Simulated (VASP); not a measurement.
# A vacancy on the Mg site in Mg (Magnesium), part 3 of 4

Wanted: what a vacancy on the Mg site costs in Mg (Magnesium) and how the lattice relaxes round it. The start is a cell from a database of measured crystal structures.

VASP 6.6.1; PBE; plane waves and PAW (Mg).

So far. Step 2 (The host at zero pressure): The run ended after 6 ionic steps, 0.003 eV below its first step, once forces and stress met EDIFFG = -0.02. Step 3 (The perfect supercell): The host is treated as a metal, as its relaxation found a gap under 0.3 eV or none, and only the neutral defect is run.

## Step 4: The defect cell

System of this step: Mg (Magnesium). The cell holds 35 atoms: 35 Mg. Cell: a = 9.626 Å, b = 9.626 Å, c = 10.245 Å, α = 90.0°, β = 90.0°, γ = 120.0°. It derives from Mg (Magnesium). Nearest the centre at fractional (0.222, 0.111, 0.375): Mg24 at 3.16 Å, Mg25 at 3.16 Å, Mg18 at 3.16 Å, Mg19 at 3.16 Å, Mg22 at 3.16 Å, Mg23 at 3.16 Å, Mg2 at 3.21 Å, Mg4 at 3.21 Å.

The host is treated as a metal, since its gap is under 0.3 eV or closed. The run keeps 12 symmetry operations, which cuts the number of k-points but bars distortions that break them. The atoms relax at the host's fixed cell.

INCAR

```
SYSTEM = Mg
PREC = Normal
ENCUT = 300
EDIFF = 1E-05
NELM = 120
ISMEAR = 1
SIGMA = 0.2
LREAL = Auto
ALGO = Fast
GGA = PE
NBANDS = 60
LORBIT = 11
LWAVE = .FALSE.
LCHARG = .TRUE.
KPAR = 4
LASPH = .TRUE.
IBRION = 2
NSW = 50
ISIF = 2
EDIFFG = -0.03
POTIM = 0.4
MAXMIX = 40
ISYM = 2
```

POSCAR

```
Mg
1.0
    9.6262608162      0.0000000000      0.0000000000
   -4.8131304081      8.3365864104      0.0000000000
    0.0000000000      0.0000000000     10.2454401418
Mg
35
Direct
    0.2222222200      0.1111111100      0.8750000000
    0.2222222200      0.4444444400      0.3750000000
    0.2222222200      0.4444444400      0.8750000000
    0.2222222200      0.7777777800      0.3750000000
    0.2222222200      0.7777777800      0.8750000000
    0.5555555600      0.1111111100      0.3750000000
    0.5555555600      0.1111111100      0.8750000000
    0.5555555600      0.4444444400      0.3750000000
    0.5555555600      0.4444444400      0.8750000000
    0.5555555600      0.7777777800      0.3750000000
    0.5555555600      0.7777777800      0.8750000000
    0.8888888900      0.1111111100      0.3750000000
    0.8888888900      0.1111111100      0.8750000000
    0.8888888900      0.4444444400      0.3750000000
    0.8888888900      0.4444444400      0.8750000000
    0.8888888900      0.7777777800      0.3750000000
    0.8888888900      0.7777777800      0.8750000000
    0.1111111100      0.2222222200      0.1250000000
    0.1111111100      0.2222222200      0.6250000000
    0.1111111100      0.5555555600      0.1250000000
    0.1111111100      0.5555555600      0.6250000000
    0.1111111100      0.8888888900      0.1250000000
    0.1111111100      0.8888888900      0.6250000000
    0.4444444400      0.2222222200      0.1250000000
    0.4444444400      0.2222222200      0.6250000000
    0.4444444400      0.5555555600      0.1250000000
    0.4444444400      0.5555555600      0.6250000000
    0.4444444400      0.8888888900      0.1250000000
    0.4444444400      0.8888888900      0.6250000000
    0.7777777800      0.2222222200      0.1250000000
    0.7777777800      0.2222222200      0.6250000000
    0.7777777800      0.5555555600      0.1250000000
    0.7777777800      0.5555555600      0.6250000000
    0.7777777800      0.8888888900      0.1250000000
    0.7777777800      0.8888888900      0.6250000000
```

KPOINTS

```
Automatic mesh
0
Gamma
4 4 4
0 0 0
```

The projector-augmented-wave data sets are Mg (PBE family, release 64).

Command:

```
> mpirun -np 4 vasp_std
```

The log of the run:

```text
[banner, memory and clock lines left out]
running    4 mpi-ranks, on    1 nodes
 distrk:  each k-point on    1 cores,    4 groups
 distr:  one band on    1 cores,    1 groups

 POSCAR found type information on POSCAR Mg
 POSCAR found :  1 types and      35 ions
 LDA part: xc-table for (Slater+PW92), standard interpolation
 POSCAR, INCAR and KPOINTS ok, starting setup
 FFT: planning ... GRIDC
 FFT: planning ... GRID_SOFT
 FFT: planning ... GRID
 WAVECAR not read
 entering main loop
       N       E                     dE             d eps       ncg     rms          rms(c)
DAV:   1     0.394532274979E+02    0.39453E+02   -0.14377E+04  1440   0.548E+02
DAV:   2    -0.475002046622E+02   -0.86953E+02   -0.81097E+02  1696   0.768E+01
DAV:   3    -0.520319629005E+02   -0.45318E+01   -0.43658E+01  1840   0.141E+01
DAV:   4    -0.521046761512E+02   -0.72713E-01   -0.72343E-01  1720   0.201E+00
DAV:   5    -0.521055646435E+02   -0.88849E-03   -0.88789E-03  1764   0.247E-01    0.408E+00
RMM:   6    -0.519262331874E+02    0.17933E+00   -0.12741E-01  1440   0.596E-01    0.258E+00
RMM:   7    -0.518091062329E+02    0.11713E+00   -0.86005E-02  1440   0.706E-01    0.599E-01
RMM:   8    -0.517965197171E+02    0.12587E-01   -0.68438E-03  1440   0.270E-01    0.956E-02
RMM:   9    -0.517959028974E+02    0.61682E-03   -0.97632E-04  1445   0.924E-02    0.414E-02
RMM:  10    -0.517958963053E+02    0.65921E-05   -0.12875E-04  1446   0.305E-02    0.121E-02
RMM:  11    -0.517959061213E+02   -0.98160E-05   -0.20580E-05  1094   0.125E-02
   1 F= -.51795906E+02 E0= -.51784699E+02  d E =-.517959E+02
 curvature:   0.00 expect dE= 0.000E+00 dE for cont linesearch  0.000E+00
 trial: gam= 0.00000 g(F)=  0.301E-02 g(S)=  0.000E+00 ort = 0.000E+00 (trialstep = 0.100E+01)
 search vector abs. value=  0.301E-02
 bond charge predicted
       N       E                     dE             d eps       ncg     rms          rms(c)
DAV:   1    -0.517987106701E+02   -0.28144E-02   -0.55422E-03  1780   0.216E-01    0.139E-02
RMM:   2    -0.517987129768E+02   -0.23067E-05   -0.32243E-04  1440   0.519E-02    0.564E-03
RMM:   3    -0.517987163319E+02   -0.33551E-05   -0.40537E-05  1223   0.216E-02
   2 F= -.51798716E+02 E0= -.51787431E+02  d E =-.281021E-02
[...]
3 F= -.51804853E+02 E0= -.51793318E+02  d E =-.894688E-02
[...]
4 F= -.51806903E+02 E0= -.51794862E+02  d E =-.109968E-01
 curvature:  -2.64 expect dE=-0.148E-02 dE for cont linesearch -0.584E-03
 ZBRENT: bracketing found
 ZBRENT: interpolating
 opt :   7.8523  next Energy=   -51.807779 (dE=-0.119E-01)
 bond charge predicted
       N       E                     dE             d eps       ncg     rms          rms(c)
DAV:   1    -0.518077162236E+02   -0.81857E-03   -0.25546E-02  1528   0.465E-01    0.313E-02
RMM:   2    -0.518077206544E+02   -0.44308E-05   -0.14152E-03  1440   0.110E-01    0.717E-03
RMM:   3    -0.518077394214E+02   -0.18767E-04   -0.16612E-04  1432   0.444E-02    0.573E-03
RMM:   4    -0.518077419438E+02   -0.25224E-05   -0.23866E-05  1041   0.187E-02
   5 F= -.51807742E+02 E0= -.51795883E+02  d E =-.118358E-01
 curvature:  -3.96 expect dE=-0.850E-03 dE for cont linesearch -0.170E-05
 trial: gam= 0.05939 g(F)=  0.215E-03 g(S)=  0.000E+00 ort = 0.359E-04 (trialstep = 0.237E+01)
 search vector abs. value=  0.229E-03
 reached required accuracy - stopping structural energy minimisation
```

It took 73 s on 4 MPI ranks of Intel Xeon 6975P-C (Granite Rapids), shared host; peak memory 1.6 GiB; 4.8 min of CPU time.

From OUTCAR (step 4):

```text
 Subroutine GETGRP returns: Found 12 space group operations
 (whereof  2 operations were pure point group operations)

The static configuration has the point symmetry C_1h.
 The point group associated with its full space group is D_3h.

 Found     12 irreducible k-points:

   k-points           NKPTS =     12   k-points in BZ     NKDIM =     12   number of bands    NBANDS=     60

   NELECT =      70.0000    total number of electrons

 E-fermi :   2.4601

 k-point     1 :       0.0000    0.0000    0.0000
  band No.  band energies     occupation
    ...
     25       1.8815      2.00034
     26       1.8815      2.00034
     27       1.9738      2.00313
     28       1.9738      2.00313
     29       2.0535      2.01435
     30       2.6645     -0.05458
     31       2.6913     -0.06934
     32       2.7946     -0.03949
     33       2.7946     -0.03949
     34       2.8840     -0.01067
    ...

 k-point     2 :       0.2500    0.0000    0.0000
  band No.  band energies     occupation
    ...
     29       1.8611      2.00019
     30       2.0575      2.01533
     31       2.0816      2.02229
     32       2.1139      2.03445
     33       2.1319      2.04239
     34       2.5548      0.28920
     35       2.6657     -0.05564
     36       2.7079     -0.07085
     37       2.9106     -0.00651
     38       2.9128     -0.00623
    ...

  Total       -1.1229155     -1.1229155     -1.1709193      0.0000000      0.0000000      0.0000000
  in kB       -2.1881705     -2.1881705     -2.2817131      0.0000000      0.0000000      0.0000000
  external PRESSURE =      -2.2193514 kB  Pullay stress =       0.0000000 kB

 POSITION                                       TOTAL-FORCE (eV/Angst)
 -----------------------------------------------------------------------------------
      1.60438      0.92629      8.96476         0.000000     -0.000000     -0.000000
      0.01048      3.69100      3.84204        -0.002840      0.004525     -0.000000
     -0.00522      3.70975      8.96476         0.004801     -0.022066     -0.000000
     -1.61139      6.50016      3.84204         0.002499     -0.004722     -0.000000
     -1.60300      6.47719      8.96476        -0.016709      0.015190     -0.000000
      4.79564      0.92429      3.84204         0.005339      0.000197     -0.000000
      4.81973      0.92851      8.96476        -0.021510      0.006876     -0.000000
      3.19828      3.69100      3.84204         0.002840      0.004525     -0.000000
      3.21397      3.70975      8.96476        -0.004801     -0.022066     -0.000000
      1.60438      6.48401      3.84204         0.000000     -0.000000     -0.000000
      1.60438      6.48401      8.96476         0.000000     -0.000000     -0.000000
      8.03937      0.92429      3.84204        -0.005339      0.000197     -0.000000
      8.01529      0.92851      8.96476         0.021510      0.006876     -0.000000
      6.41751      3.70515      3.84204         0.000000     -0.000000     -0.000000
      6.41751      3.70515      8.96476         0.000000     -0.000000     -0.000000
      4.82014      6.50016      3.84204        -0.002499     -0.004722     -0.000000
      4.81176      6.47719      8.96476         0.016709      0.015190     -0.000000
      0.01756      1.84243      1.29971         0.008438     -0.004872      0.008559
      0.01756      1.84243      6.38437         0.008438     -0.004872     -0.008559
     -1.60314      4.63215      1.27550        -0.000467     -0.000270      0.014396
     -1.60314      4.63215      6.40858        -0.000467     -0.000270     -0.014396
     -3.20875      7.43058      1.29971         0.000000      0.009744      0.008559
     -3.20875      7.43058      6.38437         0.000000      0.009744     -0.008559
      3.19119      1.84243      1.29971        -0.008438     -0.004872      0.008559
      3.19119      1.84243      6.38437        -0.008438     -0.004872     -0.008559
      1.60438      4.62581      1.28149         0.000000      0.002841     -0.002087
      1.60438      4.62581      6.40259         0.000000      0.002841      0.002087
     -0.00487      7.41311      1.28149         0.002461     -0.001421     -0.002087
     -0.00487      7.41311      6.40259         0.002461     -0.001421      0.002087
      6.41751      1.85114      1.27550         0.000000      0.000540      0.014396
      6.41751      1.85114      6.40858         0.000000      0.000540     -0.014396
      4.81189      4.63215      1.27550         0.000467     -0.000270      0.014396
      4.81189      4.63215      6.40858         0.000467     -0.000270     -0.014396
      3.21362      7.41311      1.28149        -0.002461     -0.001421     -0.002087
      3.21362      7.41311      6.40259        -0.002461     -0.001421      0.002087
 -----------------------------------------------------------------------------------
    total drift:                               -0.000021      0.000017      0.000000

  FREE ENERGIE OF THE ION-ELECTRON SYSTEM (eV)
  ---------------------------------------------------
  free  energy   TOTEN  =       -51.8077419438 eV

  energy  without entropy=      -51.7721645984  energy(sigma->0) =      -51.79588283

 total charge
# of ion       s       p       d       tot
------------------------------------------
    1        0.207   0.127   0.011   0.345
    2        0.211   0.124   0.010   0.345
    3        0.208   0.128   0.011   0.348
    4        0.211   0.124   0.010   0.345
    5        0.208   0.128   0.011   0.348
    6        0.211   0.124   0.010   0.345
    7        0.208   0.128   0.011   0.348
    8        0.211   0.124   0.010   0.345
    9        0.208   0.128   0.011   0.348
   10        0.208   0.127   0.011   0.346
   11        0.208   0.127   0.012   0.347
   12        0.211   0.124   0.010   0.345
   13        0.208   0.128   0.011   0.348
   14        0.209   0.125   0.012   0.346
   15        0.209   0.127   0.012   0.349
   16        0.211   0.124   0.010   0.345
   17        0.208   0.128   0.011   0.348
   18        0.211   0.123   0.010   0.344
   19        0.211   0.123   0.010   0.344
   20        0.209   0.126   0.012   0.347
   21        0.209   0.126   0.012   0.347
   22        0.211   0.123   0.010   0.344
   23        0.211   0.123   0.010   0.344
   24        0.211   0.123   0.010   0.344
   25        0.211   0.123   0.010   0.344
   26        0.207   0.128   0.012   0.347
   27        0.207   0.128   0.012   0.347
   28        0.207   0.128   0.012   0.347
   29        0.207   0.128   0.012   0.347
   30        0.209   0.126   0.012   0.347
   31        0.209   0.126   0.012   0.347
   32        0.209   0.126   0.012   0.347
   33        0.209   0.126   0.012   0.347
   34        0.207   0.128   0.012   0.347
   35        0.207   0.128   0.012   0.347
--------------------------------------------------
tot          7.318   4.409   0.384  12.111

[... 6 parts as in an earlier step ...]

[... 6 further parts left out ...]
```

The run keeps the 12 symmetry operations of its start, so it cannot find a distortion of lower symmetry.

Relaxation path:

```tsv
step	energy less that of the first step (eV)	largest force (eV/Å)
1	0.0000	0.0918
2	-0.0028	0.0814
3	-0.0089	0.0509
4	-0.0110	0.0338
5	-0.0118	0.0226
```

The atoms that moved most (Å):

```tsv
atom	dx	dy	dz	length
Mg24	-0.018	-0.010	0.019	0.028
Mg25	-0.018	-0.010	-0.019	0.028
Mg22	0.000	0.020	0.019	0.028
Mg23	0.000	0.020	-0.019	0.028
Mg18	0.018	-0.010	0.019	0.028
Mg19	0.018	-0.010	-0.019	0.028
Mg6	-0.017	-0.002	0.000	0.018
Mg12	0.017	-0.002	0.000	0.018
```

The relaxed structure:

```
Mg
1.0
     9.62626    0.00000    0.00000
    -4.81313    8.33659    0.00000
     0.00000    0.00000   10.24544
Mg
35
Cartesian
  1.6044 0.9263 8.9648
  0.0105 3.6910 3.8420
  -0.0052 3.7098 8.9648
  -1.6114 6.5002 3.8420
  -1.6030 6.4772 8.9648
  4.7956 0.9243 3.8420
  4.8197 0.9285 8.9648
  3.1983 3.6910 3.8420
  3.2140 3.7098 8.9648
  1.6044 6.4840 3.8420
  1.6044 6.4840 8.9648
  8.0394 0.9243 3.8420
  8.0153 0.9285 8.9648
  6.4175 3.7051 3.8420
  6.4175 3.7051 8.9648
  4.8201 6.5002 3.8420
  4.8118 6.4772 8.9648
  0.0176 1.8424 1.2997
  0.0176 1.8424 6.3844
  -1.6031 4.6322 1.2755
  -1.6031 4.6322 6.4086
  -3.2088 7.4306 1.2997
  -3.2088 7.4306 6.3844
  3.1912 1.8424 1.2997
  3.1912 1.8424 6.3844
  1.6044 4.6258 1.2815
  1.6044 4.6258 6.4026
  -0.0049 7.4131 1.2815
  -0.0049 7.4131 6.4026
  6.4175 1.8511 1.2755
  6.4175 1.8511 6.4086
  4.8119 4.6322 1.2755
  4.8119 4.6322 6.4086
  3.2136 7.4131 1.2815
  3.2136 7.4131 6.4026
```

Numbers from this step:

* electronic cycles: 27
* electrons: 70
* free energy (TOTEN): -51.8077 eV
* energy at zero smearing: -51.7959 eV
* Fermi energy: 2.460 eV

[end of part 3 of 4]

[Lines on the potential files, build, host, timing and source positions are cut from VASP's logs without a mark.]

[Logs are printed without paths, hosts, clocks, repeated set-up lines and the standing remarks that a program may print on its own settings, such as how far it seeks lower states.]

[Hosts, paths, dates, database ids (printed as entryN), source tags and the programs' standing remarks are cut or masked in the printed files.]

[In band tables of VASP the shares of atoms and orbitals are scaled to a sum of 1 inside the atoms' spheres.]

[Runs that stopped without an error message from VASP are left out.]
